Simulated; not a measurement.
**ZrSe2: band gap under strain**

Aim: follow the gap of ZrSe2 built on the CdI2 prototype through these states: -4.0 % strain along x alone; +5.0 % shear in the xy plane; +1.5 % strain along z alone. The table at the end shows which levels were run.

Program: an electronic-structure code. PAW datasets, plane waves. Computed at 0 K without zero-point motion; spin polarisation is off.

## Step 1: The cell

The unstrained cell was relaxed with r2SCAN+rVV10; in each strained cell the atoms were relaxed again with r2SCAN+rVV10. Names of k-points are those of the unstrained zone, where strain can split equivalent points. First state: -4.0 % strain along x alone.

It is monoclinic, C2/m (No. 12); conventional cell a = 6.561 Å, b = 3.637 Å, c = 6.180 Å, β = 90.0°, 24.58 Å³ an atom. Near Zr stand 6 Se at 2.67–2.69 Å; near Se stand 3 Zr at 2.67–2.69 Å.

As a file:

```
Zr Se
1.0
     3.63659    0.00000    0.00000
    -1.81829    3.28060    0.00000
     0.00000    0.00000    6.18006
Zr Se
1 2
Cartesian
  0.0000 0.0000 0.0000
  0.0000 2.1663 1.5997
  1.8183 1.1143 4.5803
```

From earlier runs on the unstrained cell: PBE 0.31 eV, r2SCAN 0.61 eV, HSE06 0.95 eV; a = 3.788 Å, c = 6.180 Å.

## Step 2: -4.0 % strain along x alone: PBE

Contents of input.yaml:

```yaml
crystal:
  lattice:
    - [3.6365878289, 0.0, 0.0]
    - [-1.8182939144, 3.280601503, 0.0]
    - [0.0, 0.0, 6.1800626954]
  atoms:
    - { symbol: Zr, position: [0.0, 0.0, 0.0] }
    - { symbol: Se, position: [0.330174111, 0.660348222, 0.2588531503] }
    - { symbol: Se, position: [0.669825889, 0.339651778, 0.7411468497] }
kpoints:
  mp_grid: { grid: [12, 12, 4] }
  band_path:
    path:
      - [0.0, 0.0, 0.0]
      - [0.5, 0.0, 0.0]
      - [0.3333333333, 0.3333333333, 0.0]
      - [0.0, 0.0, 0.5]
      - [0.5, 0.0, 0.5]
      - [0.3333333333, 0.3333333333, 0.5]
      - [0.0, 0.5, 0.5]
    npoints: 1
hamiltonian:
  xc: pbe
scf:
  occupations: { method: fermi_dirac, width: 0.02 }
  n_extra_bands: 4
output:
  forces: true
  stress: true
  eigenvalues: true
```

Run with:

```sh
$ dft run input.yaml --threads 4 --pin off --max-ram 4608MiB --backend cpu --events-out ev --progress --plain --runs-dir out
```

Further steps of the session: -4.0 % strain along x alone: r2SCAN; -4.0 % strain along x alone: HSE06; +5.0 % shear in the xy plane: PBE; +5.0 % shear in the xy plane: r2SCAN; +5.0 % shear in the xy plane: HSE06; +1.5 % strain along z alone: PBE; +1.5 % strain along z alone: r2SCAN; +1.5 % strain along z alone: HSE06.

Before running it: what results should come out?

The runs gave:

Least gap in eV (negative: overlap), with the change from the unstrained cell in brackets:

| state | volume change (%) | PBE | r2SCAN | HSE06 |
| --- | --- | --- | --- | --- |
| -4.0 % strain along x alone | -4.0 | -0.15 (-0.46) | 0.14 (-0.47) | 0.43 (-0.52) |
| +5.0 % shear in the xy plane | -0.1 | 0.12 (-0.19) | 0.42 (-0.19) | 0.74 (-0.21) |
| +1.5 % strain along z alone | +1.5 | 0.35 (+0.04) | 0.67 (+0.06) | 1.01 (+0.06) |

**Reading.** With HSE06, of the states in the table -4.0 % strain along x alone shifts the gap most, by -0.525 eV. PBE and HSE06 differ by 0.65 eV on the unstrained gap, and by at most 0.07 eV on its change: PBE follows the response to strain far better than the gap itself. Under -4.0 % strain along x alone PBE gives no gap, or under 0.02 eV, while HSE06 has one.

Wall times with 3 atoms in the input: PBE single point (4 runs), 1.9 to 6.8 s each; r2SCAN single point (4 runs), 4.6 to 16 s each; HSE06 single point (4 runs), 62 to 92 s each. They ran on 4 threads of Arm Neoverse V2. Each time covers all that its run computed. The hosts were shared, and the program was a development build.
